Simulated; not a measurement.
Method: DFT PBE, scalar-relativistic, plane waves, PAW. All cells share a 420 eV cutoff and Γ-centred k meshes spaced at most about 0.3 Å⁻¹ (about 0.25 or finer for metals, 2π included). No spin polarisation in the final relaxations.

Temperature and zero-point effects are left out. All come from trial cells, and lower structures may exist.

Question: Order these relaxed structures of ReSbP by energy, lowest first, with the energy over the lowest of them.
A.

Space group P6_3/mmc (No. 194). a = 3.944 Å, b = 3.944 Å, c = 8.853 Å, α = 90.00°, β = 90.00°, γ = 120.00°
```
atom  site  symmetry       x       y       z
  Re    2d      -6m2  0.3333  0.6667  0.7500
  Sb    2a      -3m. 0.0000  0.0000  0.0000
   P    2c      -6m2  0.3333  0.6667  0.2500
```

B.

Space group P-6m2 (No. 187). a = 3.990 Å, b = 3.990 Å, c = 4.357 Å, α = 90.00°, β = 90.00°, γ = 120.00°
```
atom  site  symmetry       x       y       z
  Re    1b      -6m2  0.0000  0.0000  0.5000
  Sb    1e      -6m2  0.6667  0.3333  0.0000
   P    1d      -6m2  0.3333  0.6667  0.5000
```

C.

Space group R3m:H (No. 160). a = 3.986 Å, b = 3.986 Å, c = 13.380 Å, α = 90.00°, β = 90.00°, γ = 120.00°
```csv
atom,site,symmetry,x,y,z
Re,3a,3m,0.6667,0.3333,0.2453
Sb,3a,3m,0.0000,0.0000,0.1185
P,3a,3m,0.3333,0.6667,0.2723
```

Answer: C (0 meV/atom), A (189 meV/atom), B (333 meV/atom). Forms: C R3m; A P6_3/mmc; B P-6m2. Counting P or Sb atoms around Re (for each partner element, those within 1.25 times its shortest distance or 1.15 times the sum of covalent radii, where it is the nearest in units of that sum or under 1.3; a plus sign parts groups by distance over the sum of covalent radii): C has Re 7; A has Re 3+6; B has Re 3+6. Even the lowest lies +0.11 eV/atom against the elements.

Spin–orbit coupling, which can matter for Re and Sb, is left out. Cells relaxed within their symmetry can be saddle points. Some structure types and database cells were kept out of the candidates from the start, so a known form may be missing.

Time and hardware: 3 of the runs behind this (PBE cell relaxation; inputs of 3 to 6 atoms) took 2 to 4.5 min of wall time each, on one thread of Arm Neoverse N1. Launch command: `dft run input.yaml --threads 1 --pin off --max-ram 2560MiB --backend cpu --events-out ev --progress --plain --runs-dir out`. The hosts were shared, and the program was a development build.
